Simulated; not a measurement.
# Two self-consistent states of VO, rocksalt type

An SCF can end in more than one state. Here VO, rocksalt type, a structure type of another compound, with these elements put in, is run from each state found earlier: which lies lowest, and what else changes?

Program: an electronic-structure code. Level of theory: DFT, PBE, with U_eff = 6.48 eV on V d, plane waves, PAW. These are calculated values, not measurements.

## (1) The structure

It takes space group Fm-3m (No. 225, cubic). The conventional cell has a = 4.465 Å, b = 4.465 Å, c = 4.465 Å, α = 90.00°, β = 90.00°, γ = 90.00°. Around V (site symmetry m-3m) lie 6 O at 2.23 Å. O (site symmetry m-3m) has 6 V at 2.23 Å as nearest neighbours.

The coordinates stand in the input below.

The states: A, V1 down, V2 up (collinear spin); B, V1 up, V2 up (collinear spin). Each run reads its own saved solution as saved_state.

## (2) State A: the run

input.yaml reads:

```yaml
crystal:
  lattice:
    - [2.23231515, 2.23231515, 0.0]
    - [-2.23231515, 2.23231515, 0.0]
    - [0.0, 0.0, 4.4646303]
  atoms:
    - { symbol: V, position: [0.0, 0.0, 0.0], spin: 3.0 }
    - { symbol: V, position: [0.5, 0.5, 0.5], spin: 3.0 }
    - { symbol: O, position: [0.0, 0.0, 0.5] }
    - { symbol: O, position: [0.5, 0.5, 0.0] }
  symmetry: { detect: false, time_reversal: true }
kpoints:
  mp_grid: { grid: [7, 7, 5], shift: [0, 0, 0] }
  band_path:
    path:
      - [0.0, 0.0, 0.0]
      - [0.5, 0.5, 0.0]
      - [0.625, 0.375, 0.25]
      - [0.75, 0.0, 0.0]
      - [0.0, 0.0, 0.0]
      - [0.5, 0.0, 0.5]
      - [0.75, 0.25, 0.0]
      - [0.5, 0.5, 0.0]
    npoints: 8
magnetization:
  spin_polarized: true
scf:
  occupations: { method: fermi_dirac, width: 0.0502 }
  lower_state_search: "off"
  max_iter: 200
hamiltonian:
  pseudopotentials: { kind: paw }
  xc: pbe
  hubbard:
    projectors: all-electron-ortho-atomic
    sites: [{ species: V, l: d, u_eff: 6.48 }]
basis:
  ecutwfc: 420
  fft_grid_basis: typed
output:
  forces: true
  stress: true
  eigenvalues: true
  bader: true
  populations: true
  elf: true
  write_potential: true
  volumetric_format: npy
  dos:
    e_range: [-12, 8]
    de: 0.05
    projected: { site_lists: { O: [O], V: [V] } }
checkpoint:
  read: saved_state
```

## (4) Run from state B

Edit input.yaml of step 2 so:

```diff
@@ -10,16 +10,4 @@
     - { symbol: O, position: [0.5, 0.5, 0.0] }
-  symmetry: { detect: false, time_reversal: true }
 kpoints:
   mp_grid: { grid: [7, 7, 5], shift: [0, 0, 0] }
-  band_path:
-    path:
-      - [0.0, 0.0, 0.0]
-      - [0.5, 0.5, 0.0]
-      - [0.625, 0.375, 0.25]
-      - [0.75, 0.0, 0.0]
-      - [0.0, 0.0, 0.0]
-      - [0.5, 0.0, 0.5]
-      - [0.75, 0.25, 0.0]
-      - [0.5, 0.5, 0.0]
-    npoints: 8
 magnetization:
```

(Steps that only read results are left out.)

**Question.** What will these runs give? Wanted: for each run, free energy; largest site moment; size of the net moment; gap; pressure; largest force.

The runs gave:

```csv
state,free energy (meV/atom),largest site moment (μB),size of the net moment (μB/cell),gap (eV),pressure (GPa),largest force (eV/Å),SCF cycles
A,0.0,2.35,0.00,3.06,1.9,0.00,12
B,62.9,2.37,6.00,2.34,4.7,0.00,8
```

**Reading.** State A lies lowest, 62.9 meV per atom under state B. Gaps that take in a band path and gaps read on the mesh alone aren't sampled alike. At the same volume their pressures differ by 2.9 GPa. Every run converged, so convergence alone does not show that a state is the lowest.

Run times: of two timed runs behind this (inputs of 4 atoms), the shorter needed 27 s of wall time and the longer 99 s, on one thread (processor not recorded). The program was a development build.
